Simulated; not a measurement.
# ThS₂ (cotunnite structure)

Computed with an electronic-structure code (plane waves, PAW, 420 eV cutoff): PBE, scalar-relativistic, no spin polarisation, 4×6×4 k-mesh, Gaussian smearing of 0.05 eV; PAW files: the program's generated set soft_2.

```
CELL_PARAMETERS angstrom
7.27981 0.00000 0.00000
0.00000 4.29957 0.00000
0.00000 0.00000 8.64994
ATOMIC_POSITIONS crystal
Th 0.74972 0.25000 0.61709
Th 0.24972 0.25000 0.88291
Th 0.25028 0.75000 0.38291
Th 0.75028 0.75000 0.11709
S 0.63940 0.25000 0.92912
S 0.13940 0.25000 0.57088
S 0.36060 0.75000 0.07088
S 0.86060 0.75000 0.42912
S 0.52743 0.25000 0.33515
S 0.02743 0.25000 0.16485
S 0.47257 0.75000 0.66485
S 0.97257 0.75000 0.83515
```

The start was a prototype's sites filled with these elements; the Crystallography Open Database holds the compound in this structure.

Cell and atoms are those of this level's equilibrium.

Elastic constants come from the stress of slightly strained cells with relaxed atoms, in GPa, Voigt order xx, yy, zz, yz, xz, xy in the Cartesian frame of the vectors above.

```
149  65  66   0   0   0
 65 120  68   0   0   0
 66  68 150   0   0   0
  0   0   0  19   0   0
  0   0   0   0  36   0
  0   0   0   0   0  46
```

Question: Is the crystal mechanically stable, and what are its polycrystalline moduli?

Answer: Stable against homogeneous strain: the smallest eigenvalue of the tensor is 19.2 GPa. Hill averages: K = 90 GPa, G = 33 GPa, E = 89 GPa, ν = 0.34.

The equation of state, an independent route, gives B0 = 88 GPa; its match is the Reuss value, 90 GPa, which holds for uniform pressure.

The equation of state has an unusual shape (B0′ outside 2.8 to 7.5), so B0 is less sure. No spin–orbit coupling, a notable omission for heavy elements.

Wall times with 12 atoms in the input, where recorded: PBE single point, 25 s; PBE fixed-volume relaxation (7 runs), 23 to 44 s each; PBE elastic-constant run, 7.1 min. They ran on 8 threads (processor not recorded). This isn't a like-for-like benchmark. The program was a development build.
